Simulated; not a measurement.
**All-electron DFT: Mn**

Cell: elemental Mn built from the ReO3 structure and then distorted, one atom being moved towards a neighbour.

Level of theory: PBE (all-electron LAPW, scalar-relativistic, point nuclei). Sampling: 2×2×2 (half-step shift) mesh with 0.15 eV Fermi–Dirac smearing (a coarse mesh, not converged over the zone). For a metal, stress, forces and moments on so few k-points can be far from the converged ones. No spin polarisation. With Mn in the cell, a run with spin could end lower.

Lattice in Å, fractional positions:
```yaml
crystal:
  lattice:
    - [4.10583, -0.05430, 0.06543]
    - [-0.05430, 4.21782, 0.03807]
    - [0.06543, 0.03807, 4.06748]
  atoms:
    - { symbol: Mn, position: [0.73802, 0.09995, 0.41513] }
    - { symbol: Mn, position: [0.23270, 0.07676, 0.39610] }
    - { symbol: Mn, position: [0.74443, 0.58992, 0.41108] }
    - { symbol: Mn, position: [0.72450, 0.08796, 0.89206] }
```

Forces in eV/Å:
```
Mn1  -0.347 -0.444 -1.542
Mn2   0.332 -0.116 -0.008
Mn3  -0.022  0.686 -0.065
Mn4   0.037 -0.127  1.615
```

Stress tensor (GPa, compression positive):
```
 0.11 -0.09 -0.22
-0.09 -3.75 -0.25
-0.22 -0.25  2.00
```

```json
{"All-electron free energy E − TS (its zero hangs on the relativistic scheme and nucleus)": "-126105.541 eV", "Pressure": "-0.55 GPa", "Largest force": "1.642 eV/Å"}
```
